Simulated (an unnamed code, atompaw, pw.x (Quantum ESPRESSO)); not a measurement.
## Er (Z = 68): does the PAW (atompaw) potential hold in the solid?

```json
{"Element": "Er (Z = 68)", "Generator": "atompaw 4.2.0.5", "Type": "PAW", "Functional": "PBEsol", "Relativity": "scalar-relativistic", "Frozen core": "[Kr] 4d10", "Valence charge": "22", "Reference configuration": "4f12 5s2 5p6 5d0 6s2 6p0", "Partial waves": "5s (bound); 6s (bound); 5p (bound); 6p (bound, empty); 5d (bound, empty); 5d channel at 0.35 Ry; 4f (bound); 4f channel at 0.3 Ry", "Local potential": "troulliermartins scheme with l = 4 at 0.5 Ry, radius 2.50 bohr", "Core correction": "smooth core density matched at 1.55 bohr", "Augmentation charge": "sinc compensation charge, radius 2.80 bohr; PAW radius 3.00 bohr; waves and projectors: bloechl"}
```

Crystal test: fcc Er in pw.x 7.5, no spin, 11³ k-points, Fermi–Dirac smearing 0.01 Ry, cutoffs 50/500 Ry. The reference is all-electron LAPW (unnamed code) with the same functional, mesh and smearing; V0 and B0 come from Birch–Murnaghan fits to the pressures at five volumes. Errors are pseudo minus all-electron; Δ is the rms difference of the E(V) curves that follow from these fits, minima aligned, over ±6 % about the mean V0. Mesh and smearing are coarse, so the numbers serve the comparison and aren't converged zero-temperature values; the lattice is a test structure that the element need not adopt. Spin polarisation and strong correlation are left out, which matters for this element.

| V (Å³/atom) | P all-electron (GPa) | P pseudo (GPa) |
| --- | --- | --- |
| 30.570 | 1.03 | 2.11 |
| 31.375 | 0.48 | 1.52 |
| 32.179 | -0.02 | 0.97 |
| 32.983 | -0.47 | 0.50 |
| 33.788 | -0.87 | 0.03 |

All-electron: a0 = 5.047 Å (V0 = 32.15 Å³/atom), B0 = 18.9 GPa.

Pseudopotential: mean pressure error (GPa): +1.00. The pressure does not cross zero within the volumes sampled, so no fit is given. This is a poor potential for the solid. The logarithmic derivative shows an extra or strongly shifted pseudo pole above the reference energy (d near 1.59 Ry).

Problem. At the middle volume, how do free energy and pressure move when the wave cutoff is lowered (ecutrho held at 500 Ry)?

Solution.

```tsv
cutoff (Ry)	shift of F (meV/atom)	shift of P (GPa)
22	+1479.7	-21.18
30	+242.1	-5.19
40	+14.6	-0.53
```

The 8 pw.x runs together took about 13 min on one core of a shared server CPU.
